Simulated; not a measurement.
# Structures of Ge3W: which is lowest?

Plane-wave DFT with scalar-relativistic PAW potentials, cutoff 420 eV, Γ-centred meshes chosen by cell and gap, Gaussian smearing with energies taken to zero width. Every cell was relaxed (cell and atoms) in a run of its own, within the symmetry of its start. Functional: PBE.

Relaxed structures (starts from databases or built by putting these elements on another compound's sites):
A. P4/mmm, 4 atoms in the computed cell, a = 4.514 Å, c = 3.270 Å; sites (symmetry × multiplicity) Ge 4/mmm × 1 + mmm. × 2, W 4/mmm × 1; start: built
B. P6_3/mmc, 8 atoms in the computed cell, a = 4.427 Å, c = 8.421 Å; sites (symmetry × multiplicity) Ge -6m2 × 2 + 3m. × 4, W -6m2 × 2; start: built

Rank them by energy. Could pressure change the order?

| structure | group | E − E(lowest) (meV/atom) | V (Å³/atom) | gap on mesh (eV) |
| --- | --- | --- | --- | --- |
| B | P6_3/mmc | 0.0 | 17.87 | 0.00 |
| A | P4/mmm | 221 | 16.66 | 0.00 |

B is lowest, 221 meV/atom under A. A is denser by 1.21 Å³/atom, so pressure favours it: ΔE/ΔV, with ΔE in eV and 1 eV/Å³ = 160.2 GPa, gives about 29 GPa for equal enthalpy if both cells were rigid; at such pressures compression changes ΔV much, so this is a scale only. Other structures may lie lower than all of these, and vibrations aren't counted.

Spin-orbit coupling is left out, which matters for the bands of heavy elements.

Timing: of two timed runs behind this (PBE cell relaxation; inputs of 4 to 8 atoms), the shorter took 98 s of wall time and the longer 2.5 min, on one thread of Intel Xeon 6975P-C (Granite Rapids). Launch command: `dft run input.yaml --threads 1 --pin off --max-ram 2560MiB --backend cpu --events-out ev --progress --plain --runs-dir out`. The hosts were shared, so the times are rough. The program was a development build.
